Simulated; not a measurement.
Relaxation: MnO2

Launch command:

```bash
dft run input.yaml --threads 2 --pin off --max-ram 4096MiB --backend cpu --events-out ev --progress --plain --runs-dir out
```

The input file (plane waves):

```yaml
crystal:
  lattice:
    - [4.45553343, 0.0, 0.0]
    - [0.0, 4.45553343, 0.0]
    - [0.0, 0.0, 2.92885237]
  atoms:
    - { symbol: Mn, position: [0.0, 0.0, 0.0], spin: 3.0 }
    - { symbol: Mn, position: [0.5, 0.5, 0.5], spin: -3.0 }
    - { symbol: O, position: [0.304, 0.304, 0.0] }
    - { symbol: O, position: [0.696, 0.696, 0.0] }
    - { symbol: O, position: [0.804, 0.196, 0.5] }
    - { symbol: O, position: [0.196, 0.804, 0.5] }
kpoints:
  mp_grid: { grid: [5, 5, 8], shift: [0, 0, 0] }
magnetization:
  spin_polarized: true
scf:
  occupations: { method: gaussian, width: 0.0207 }
  lower_state_search: "off"
hamiltonian:
  pseudopotentials: { kind: paw }
  xc: pbe
  hubbard:
    projectors: all-electron-ortho-atomic
    sites: [{ species: Mn, l: d, u_eff: 3.49 }]
basis:
  ecutwfc: 420
  fft_grid_basis: typed
relax:
  max_steps: 60
  cell: { p_target: 0.0 }
output:
  forces: true
  stress: true
  eigenvalues: true
  bader: true
  populations: true
  elf: true
  write_potential: true
  volumetric_format: npy
  dos:
    e_range: [-12, 8]
    de: 0.05
    projected: { site_lists: { Mn: [Mn], O: [O] } }
  write_density: true
checkpoint:
  read: saved_state
```

Origin of the cell: a known structure type with other elements, at an estimated volume, so it need not be a known compound.

The saved state is a converged single point of the same cell, with its larger moments on Mn1 up, Mn2 down.

Excerpt of the output:

```
SCF iter   1: F=—  HF=-10062.324777 eV  Δρ=1.61e-2  dr2=1.89e-2  dr2_m=7.54e-2  M=0.000 μB ∫|m|=6.387 μB
SCF iter   2: F=—  HF=-10062.495408 eV  Δρ=1.14e-2  dr2=8.39e-3  dr2_m=3.70e-2  M=0.000 μB ∫|m|=6.388 μB
SCF iter   3: F=—  HF=-10062.628685 eV  Δρ=6.23e-3  dr2=8.41e-4  dr2_m=1.73e-2  M=0.000 μB ∫|m|=6.386 μB
SCF iter   4: F=—  HF=-10062.788557 eV  Δρ=2.80e-4  dr2=4.58e-5  dr2_m=1.33e-5  M=0.000 μB ∫|m|=6.387 μB
SCF iter   5: F=—  HF=-10062.788702 eV  Δρ=1.80e-4  dr2=2.71e-5  dr2_m=7.43e-7  M=0.000 μB ∫|m|=6.387 μB
SCF iter   6: F=—  HF=-10062.788791 eV  Δρ=7.01e-5  dr2=5.25e-6  dr2_m=4.45e-7  M=0.000 μB ∫|m|=6.388 μB
SCF iter   7: F=—  HF=-10062.788794 eV  Δρ=4.61e-5  dr2=1.98e-6  dr2_m=4.39e-7  M=0.000 μB ∫|m|=6.388 μB
SCF iter   8: F=—  HF=-10062.788799 eV  Δρ=3.82e-5  dr2=1.42e-6  dr2_m=2.64e-7  M=0.000 μB ∫|m|=6.389 μB
SCF iter   9: F=—  HF=-10062.788800 eV  Δρ=2.26e-5  dr2=3.72e-7  dr2_m=1.89e-7  M=0.000 μB ∫|m|=6.390 μB
SCF iter  10: F=—  HF=-10062.788801 eV  Δρ=1.24e-5  dr2=2.42e-7  dr2_m=6.63e-9  M=0.000 μB ∫|m|=6.390 μB
SCF iter  11: F=-10062.788801 eV  HF=-10062.788801 eV  Δρ=6.12e-6  dr2=5.46e-8  dr2_m=1.60e-9  M=0.000 μB ∫|m|=6.390 μB
SCF iter  12: F=-10062.788801 eV  HF=-10062.788801 eV  Δρ=2.45e-6  dr2=7.45e-9  dr2_m=2.46e-10  M=0.000 μB ∫|m|=6.390 μB
relax step   1: F+E_penalty+E_count = -10062.788801 eV  Δ(F+E_penalty+E_count) = +0.000e0 eV  max|allowed force component| = 2.151e-1 eV/Å  Δτ_max = 0.0000 Å  P = -2.916 GPa  Ω = 58.143 Å³  ( […]
relax step   2: F+E_penalty+E_count = -10062.801290 eV  Δ(F+E_penalty+E_count) = -1.249e-2 eV  max|allowed force component| = 9.797e-2 eV/Å  Δτ_max = 0.0073 Å  P = -1.291 GPa  Ω = 57.743 Å³ […]
relax step   3: F+E_penalty+E_count = -10062.805466 eV  Δ(F+E_penalty+E_count) = -4.176e-3 eV  max|allowed force component| = 1.141e-2 eV/Å  Δτ_max = 0.0039 Å  P = +0.024 GPa  Ω = 57.456 Å³ […]
relax step   4: F+E_penalty+E_count = -10062.805471 eV  Δ(F+E_penalty+E_count) = -5.084e-6 eV  max|allowed force component| = 5.940e-4 eV/Å  Δτ_max = 0.0004 Å  P = +0.022 GPa  Ω = 57.468 Å³ […]
relax step   5: F+E_penalty+E_count = -10062.802105 eV  Δ(F+E_penalty+E_count) = +3.366e-3 eV  max|allowed force component| = 7.112e-4 eV/Å  Δτ_max = 0.0000 Å  P = -0.086 GPa  Ω = 57.468 Å³  stress off target by 1.39e-1 GPa […]
relax step   6: F+E_penalty+E_count = -10062.802217 eV  Δ(F+E_penalty+E_count) = -1.118e-4 eV  max|allowed force component| = 2.044e-4 eV/Å  Δτ_max = 0.0001 Å  P = -0.003 GPa  Ω = 57.448 Å³ […]
relax step   7: F+E_penalty+E_count = -10062.802021 eV  Δ(F+E_penalty+E_count) = +1.966e-4 eV  max|allowed force component| = 2.211e-4 eV/Å  Δτ_max = 0.0000 Å  P = -0.006 GPa  Ω = 57.448 Å³  stress off target by 1.02e-2 GPa […]
SCF 7 converged in 7 iterations: F = -10062.802021 eV  dr2 = 9.84e-12
basis re-selected at this cell: Δ(F+E_penalty+E_count) = +1.966e-4 eV, ΔP = -0.003 GPa vs the last step (what re-selecting the basis moved, of the pressure what is left beyond the Pulay corre […]
SCF converged after 7 iterations
Magnetization: 0.0000 μB (27.0000 up, 27.0000 down)
Absolute magnetization: 6.3696 μB (∫|ρ↑−ρ↓|, with the PAW one-centre terms)
Spin contamination: 3.0798 ħ² per cell (⟨S²⟩ above its minimum at these occupations)
Per-site moments (μB) at R_I (Å): [(2.581821, 0.784685), (-2.581819, 0.784684), (-0.010566, 0.784684), (-0.010566, 0.784684), (0.010566, 0.784685), (0.010566, 0.784685)]
Free energy (F): -10062.802021 eV
Harris-Foulkes:  -10062.802021 eV  (|F-HF|=7.28e-12)
Internal energy: -10062.802021 eV  (E = F + TS)
E sigma→0 (E₀):  -10062.802021 eV
Fermi energy:    10.169927 eV
--- Per-component energies (eV) ---
  E_band       = -623.670835
  E_kinetic    = 1294.950219
  E_local      = -5525.367859  (includes V_loc(G=0)·N_el)
  E_nonlocal   = 664.772858
  E_hartree    = 2166.020397
  E_xc         = -520.212055
  E_vxc        = -664.675047  (∫ρ·V_xc dr)
  E_hubbard    = 4.530134  (on-site DFT+U / exact-exchange correction)
  E_vhub       = -8.363482  (the Hubbard potential's part of the band-sum identity)
  E_paw        = -3220.302023  (= ΣΔE_a)
  E_vpaw       = -717.038327  (= ΣTr[D̂ρ^β])
  E_aug_tail   = 0.009868  (compensation charges beyond the density's cutoff)
  E_ewald      = -4927.203560
  E_smearing   = -0.000000  (= −TS)
  Σ components = -10062.802021   (vs F -10062.802021, Δ=0.00e0)
--- Forces (eV/Å), atoms counted from 1 ---
  atom   1  Mn     0.000000     0.000000     0.000000
  atom   2  Mn     0.000000     0.000000     0.000000
  atom   3  O     -0.000221    -0.000221     0.000000
  atom   4  O      0.000221     0.000221     0.000000
  atom   5  O     -0.000219     0.000219     0.000000
  atom   6  O      0.000219    -0.000219     0.000000
  max |Σ_I F_I| component: 0.00e0 eV/Å
--- Stress (GPa, compression-positive) ---
       -0.004043       0.000876       0.000000
        0.000876      -0.004043       0.000000
        0.000000       0.000000      -0.010247
  P = ⅓ Tr σ = -0.0061 GPa (-0.061 kbar)
Occupation matrices written to <dir>
--- Relaxed structure (5 steps of the walk, 5 accepted, 2 SCFs on fresh bases) ---
  F+E_penalty+E_count = -10062.802021 eV   max|allowed force component| = 2.211e-4 eV/Å   (the final SCF, on the basis selected at the relaxed cell)
  cell:  # Å, volume = 57.4484 Å³
    - [4.432773, -8.914e-6, 0.0]
    - [-8.914e-6, 4.432773, 0.0]
    - [0.0, 0.0, 2.923659]
  atoms:
    - { symbol: Mn, position: [0.0, 0.0, 0.0] }
    - { symbol: Mn, position: [0.5, 0.5, 0.500000] }
    - { symbol: O, position: [0.305829, 0.305829, 0.0] }
    - { symbol: O, position: [0.694171, 0.694171, 0.0] }
    - { symbol: O, position: [0.805829, 0.194171, 0.500000] }
    - { symbol: O, position: [0.194171, 0.805829, 0.500000] }
--- Löwdin populations: 6 sites ---
  site symbol       q [e]    m [muB]
     0     Mn     13.5367     2.9274
     1     Mn     13.5367    -2.9274
     2      O      6.6799    -0.0171
     3      O      6.6799    -0.0171
     4      O      6.6799     0.0171
     5      O      6.6799     0.0171
  spilling = 0.003833 (of n_electrons = 54.000000)
--- Bader charges: 6 sites ---
  site symbol  charge [e]  shift [e]    m [muB]
     0     Mn      1.9726     0.0086     2.8992
     1     Mn      1.9726     0.0086    -2.8992
     2      O     -0.9863     0.0043    -0.0290
     3      O     -0.9863     0.0043    -0.0290
     4      O     -0.9863     0.0043     0.0290
     5      O     -0.9863     0.0043     0.0290
  estimated error of the sums over rays = 2.9e-4 e
```

The starting structure.

Space group P4_2/mnm (No. 136); the run's cell has a = 4.456 Å, b = 4.456 Å, c = 2.929 Å, α = 90.00°, β = 90.00°, γ = 90.00°. Shortest distances: Mn–O 1.92 Å, O–O 2.47 Å, Mn–Mn 2.93 Å.

The relaxed structure.

Space group P4_2/mnm (No. 136); the run's cell has a = 4.433 Å, b = 4.433 Å, c = 2.924 Å, α = 90.00°, β = 90.00°, γ = 90.00°. Shortest distances: Mn–O 1.90 Å, O–O 2.43 Å, Mn–Mn 2.92 Å.

```yaml
Free_energy_lowered_by: 2.2 meV/atom
Volume_change: -1.19 %
Final_pressure: -0.01 GPa
Relaxation_steps_listed: 7
Gap_on_the_mesh: 0.27 eV
Site_moments_at_the_end_small_spheres_which_read_low: Mn1 +2.6, Mn2 -2.6 μB
Total_moment: 0.00 μB
```

Caveats: the magnetic state was chosen at the start cell and may not be the lowest after relaxing; the relaxation held the start's symmetry, so the end may be a saddle point.

The run took 79 s of wall time on 2 CPU thread(s) of a shared host, from a saved density.
